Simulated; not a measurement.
A plane-wave DFT run (scalar-relativistic PAW potentials unless the input names others): input and command.

```yaml
crystal:
  lattice:
    - [6.078001308, 0.0, 0.0]
    - [-3.039000654, 5.263703537, 0.0]
    - [0.0, 0.0, 7.2406486749]
  atoms:
    - { symbol: Cs, position: [0.0, 0.0, 0.0] }
    - { symbol: In, position: [0.0, 0.0, 0.5] }
    - { symbol: In, position: [0.3333333333, 0.6666666667, 0.0] }
    - { symbol: In, position: [0.6666666667, 0.3333333333, 0.0] }
basis:
  ecutwfc: 420
kpoints:
  mp_grid: { grid: [12, 12, 6] }
hamiltonian:
  xc: pbe
scf:
  occupations: { method: gaussian, width: 0.1 }
  max_iter: 80
output:
  forces: true
  eigenvalues: true
  stress: true
total_charge: 6
```

```bash
dft run input.yaml --threads 1 --pin off --max-ram 2560MiB --backend cpu --events-out ev --progress --plain --runs-dir out
```

Abridged log:
```
Pseudopotentials: kind: paw
Pseudopotential: Cs, paw, valence charge 9, recommended cutoff 420 eV (normal)
Pseudopotential: In, paw, valence charge 13, recommended cutoff 420 eV (normal)
Functional definition: PBE
Crystal: 4 atoms, lattice volume = 231.649 Å³
Basis set: ecut = 420 eV, 4543 PW (Γ), exchange–correlation on 90×90×100 points (8 copies of the dense FFT grid, shifted against one another)
Bands: 26, of which v1, the nominal top of the filled ones, is band 21 counted from 1 (20 counted from 0)
Symmetry: 24 space group operations
Space group: P6/mmm (ITA 191), of the structure as read, at distance tolerance 6.1e-5 Å
k-points: 76 of 864
Initial density: superposition of atomic densities (neutral atoms scaled as one to the charged cell's electrons: chi_scale 0, normalization atom), corrected by the library's trained network
Initial wavefunctions: pseudopotential atomic-orbital guess
Functional: x = pbe(κ = 0.804, μ = 0.21951497), c = pbe(β = 0.06672455)
SCF iter   1: F=—  HF=-22514.179705 eV  |F-HF|=—  |Δ(HF+E_count)|=         —  Δρ=1.76e-1  dr2=7.80e1  ethr=1.77e-3  ⟨swp⟩=6.7  Hψ=11868  notcnv=0
SCF iter   2: F=—  HF=-22476.817643 eV  |F-HF|=—  |Δ(HF+E_count)|=    3.74e1  Δρ=5.11e-2  dr2=1.01e1  ethr=1.77e-3  ⟨swp⟩=4.6  Hψ=6654  notcnv=0  defer=76
SCF iter   3: F=—  HF=-22472.171936 eV  |F-HF|=—  |Δ(HF+E_count)|=    4.65e0  Δρ=2.90e-2  dr2=4.96e0  ethr=1.77e-3  ⟨swp⟩=4.7  Hψ=6229  notcnv=0  defer=24
SCF iter   4: F=—  HF=-22472.307602 eV  |F-HF|=—  |Δ(HF+E_count)|=   1.36e-1  Δρ=2.06e-2  dr2=1.23e0  ethr=1.77e-3  ⟨swp⟩=3.9  Hψ=4181  notcnv=0  defer=25
SCF iter   5: F=—  HF=-22472.164712 eV  |F-HF|=—  |Δ(HF+E_count)|=   1.43e-1  Δρ=9.70e-3  dr2=1.43e0  ethr=1.77e-3  ⟨swp⟩=4.0  Hψ=4980  notcnv=0  defer=25
SCF iter   6: F=—  HF=-22472.086006 eV  |F-HF|=—  |Δ(HF+E_count)|=   7.87e-2  Δρ=7.18e-3  dr2=7.28e-1  ethr=1.77e-3  ⟨swp⟩=1.6  Hψ=2093  notcnv=0  defer=24
SCF iter   7: F=—  HF=-22472.005851 eV  |F-HF|=—  |Δ(HF+E_count)|=   8.02e-2  Δρ=7.97e-4  dr2=4.84e-3  ethr=1.73e-3  ⟨swp⟩=3.2  Hψ=2355  notcnv=0  defer=27
SCF iter   8: F=—  HF=-22472.005318 eV  |F-HF|=—  |Δ(HF+E_count)|=   5.32e-4  Δρ=1.75e-4  dr2=1.06e-4  ethr=1.15e-5  ⟨swp⟩=2.6  Hψ=3775  notcnv=0  defer=17
SCF iter   9: F=—  HF=-22472.005311 eV  |F-HF|=—  |Δ(HF+E_count)|=   7.73e-6  Δρ=5.70e-5  dr2=1.51e-5  ethr=2.51e-7  ⟨swp⟩=2.2  Hψ=3486  notcnv=0  defer=16
SCF iter  10: F=—  HF=-22472.005308 eV  |F-HF|=—  |Δ(HF+E_count)|=   2.35e-6  Δρ=1.21e-5  dr2=1.40e-6  ethr=3.59e-8  ⟨swp⟩=2.0  Hψ=2255  notcnv=0  defer=16
SCF iter  11: F=-22472.005308 eV  HF=-22472.005308 eV  |F-HF|=2.60e-8  |Δ(HF+E_count)|=   3.66e-8  Δρ=3.22e-6  dr2=6.68e-8  ethr=2.38e-10  ⟨swp⟩=8.3  Hψ=13214  notcnv=0
SCF 1 converged in 11 iterations: F = -22472.005308 eV  dr2 = 6.68e-8
SCF converged after 11 iterations
Free energy (F): -22472.005308 eV
Harris-Foulkes:  -22472.005308 eV  (|F-HF|=2.60e-8)
Internal energy: -22471.970643 eV  (E = F + TS)
E sigma→0 (E₀):  -22471.987976 eV
Entropy (-TS):   -0.034665 eV (-8.666 meV/atom)
Fermi energy:    -1.629660 eV
--- Forces (eV/Å), atoms counted from 1 ---
  atom   1  Cs     0.00000000     0.00000000     0.00000000
  atom   2  In     0.00000000     0.00000000     0.00000000
  atom   3  In     0.00000000     0.00000000     0.00000000
  atom   4  In     0.00000000     0.00000000     0.00000000
--- Stress (GPa, compression-positive) ---
        6.229688       0.000000       0.000000
        0.000000       6.229688       0.000000
        0.000000       0.000000       1.636859
  P = ⅓ Tr σ = 4.6987 GPa (46.987 kbar)
```

Question: What should be changed?

Answer: The fault is a net charge on a solid that should be neutral, 6 electrons a cell too few, offset by a uniform background, so that energy and pressure hang on that convention (total_charge: not typed → 6, the first being the value of the sound run). Setting it back cures it. The run converged all the same, with a total energy on another zero, pressure 4.70 GPa (with the neutralising background of the charged cell), largest force 0.000 eV/Å, no gap on the mesh, so convergence alone doesn't show that an input is right. A reference run on usual settings, whose relaxation ended at this geometry, converged, and the end of its own relaxation has pressure 0.01 GPa, largest force 0.000 eV/Å, no gap on the mesh.

Time: 41 s on 1 thread of Arm Neoverse V1 (shared host), peak memory 0.65 GiB.